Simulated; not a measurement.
NbP: settings compared

Run with:

```bash
dft run input.yaml --threads 1 --pin off --max-ram 2560MiB --backend cpu --events-out ev --progress --plain --runs-dir out
```

The input file (plane waves):

```yaml
crystal:
  lattice:
    - [0.0, 2.513029, 2.513029]
    - [2.513029, 0.0, 2.513029]
    - [2.513029, 2.513029, 0.0]
  atoms:
    - { symbol: Nb, position: [0.0, 0.0, 0.0] }
    - { symbol: P, position: [0.5, 0.5, 0.5] }
  symmetry: { tolerance: 0.0003 }
kpoints:
  mp_grid: { grid: [6, 6, 6], shift: [0, 0, 0] }
magnetization:
  spin_polarized: false
scf:
  occupations: { method: fermi_dirac, width: 0.0454 }
hamiltonian:
  pseudopotentials: { kind: paw }
  xc: pbe
basis:
  ecutwfc: 420
output:
  forces: true
  stress: true
  eigenvalues: true
```

Origin of the cell: a known structure type with other elements, at an estimated volume, so it need not be a known compound.

Output of this run (shortened):

```
SCF iter   1: F=—  HF=-5309.181934 eV  Δρ=2.84e-3  dr2=2.66e-3  defer=3
SCF iter   2: F=—  HF=-5309.181403 eV  Δρ=1.96e-3  dr2=1.57e-3  defer=12
SCF iter   3: F=—  HF=-5309.181126 eV  Δρ=5.94e-4  dr2=7.92e-5  defer=12
SCF iter   4: F=—  HF=-5309.181102 eV  Δρ=1.47e-4  dr2=4.17e-6  defer=12
SCF iter   5: F=—  HF=-5309.181103 eV  Δρ=2.48e-5  dr2=2.92e-7  defer=12
SCF iter   6: F=-5309.181103 eV  HF=-5309.181103 eV  Δρ=6.95e-6  dr2=1.71e-8
SCF 1 converged in 6 iterations: F = -5309.181103 eV  dr2 = 1.71e-8
SCF converged after 6 iterations
Free energy (F): -5309.181103 eV
Harris-Foulkes:  -5309.181103 eV  (|F-HF|=1.42e-8)
Internal energy: -5309.163405 eV  (E = F + TS)
E sigma→0 (E₀):  -5309.172254 eV
Entropy (-TS):   -0.017698 eV (-8.849 meV/atom)
Fermi energy:    15.972293 eV
--- Per-component energies (eV) ---
  E_band       = -67.748745
  E_kinetic    = 469.247782
  E_local      = -846.992179  (includes V_loc(G=0)·N_el)
  E_nonlocal   = 153.773740
  E_hartree    = 273.800103
  E_xc         = -239.057470
  E_vxc        = -276.480049  (∫ρ·V_xc dr)
  E_paw        = -3642.844888  (= ΣΔE_a)
  E_vpaw       = -114.902418  (= ΣTr[D̂ρ^β])
  E_aug_tail   = 0.000012  (compensation charges beyond the density's cutoff)
  E_ewald      = -1477.090504
  E_smearing   = -0.017698  (= −TS)
  Σ components = -5309.181103   (vs F -5309.181103, Δ=0.00e0)
--- Forces (eV/Å), atoms counted from 1 ---
  atom   1  Nb    -0.000000     0.000000    -0.000000
  atom   2  P      0.000000     0.000000     0.000000
  max |Σ_I F_I| component: 0.0 eV/Å
--- Stress (GPa, compression-positive) ---
        5.722136      -0.000000       0.000000
       -0.000000       5.722136       0.000000
        0.000000       0.000000       5.722136
  P = ⅓ Tr σ = 5.7221 GPa (57.221 kbar)
```

The same input was run again with these changes:

1. `scf.n_extra_bands` default → 4; `hamiltonian.pseudopotentials` { kind: paw } → { kind: nc }
2. `basis.ecutwfc` 420 → "500 eV"
3. `scf.n_extra_bands` default → 16
4. `hamiltonian.xc` pbe → revpbe

```
 run        end  SCF iterations  P (GPa)  max force component (eV/Å)  moment (μB)  ΔE(σ→0) (meV/atom)
base  converged               6     5.72                       0.000            –                   0
   1  converged               8     6.27                       0.000            –                   –
   2  converged               6     5.72                       0.000            –               -0.39
   3  converged               7     5.72                       0.000            –                0.00
   4  converged               6     7.64                       0.000            –                   –
```

Energies are compared only where functional, datasets, charge and starting cell are the same.

Caveats of the base run: no moments, though an odd count or open d shells may carry them; the k mesh is coarse if the cell is a metal.

Run 1: the cutoff lies below the datasets' advice.
Run 4: forces of this functional can be a tenth off on datasets made under PBE.

Run times: 5 timed runs behind this (inputs of 2 atoms) took 0.43 to 0.6 s of wall time each (median 0.52 s), on one thread (processor not recorded). The program was a development build.
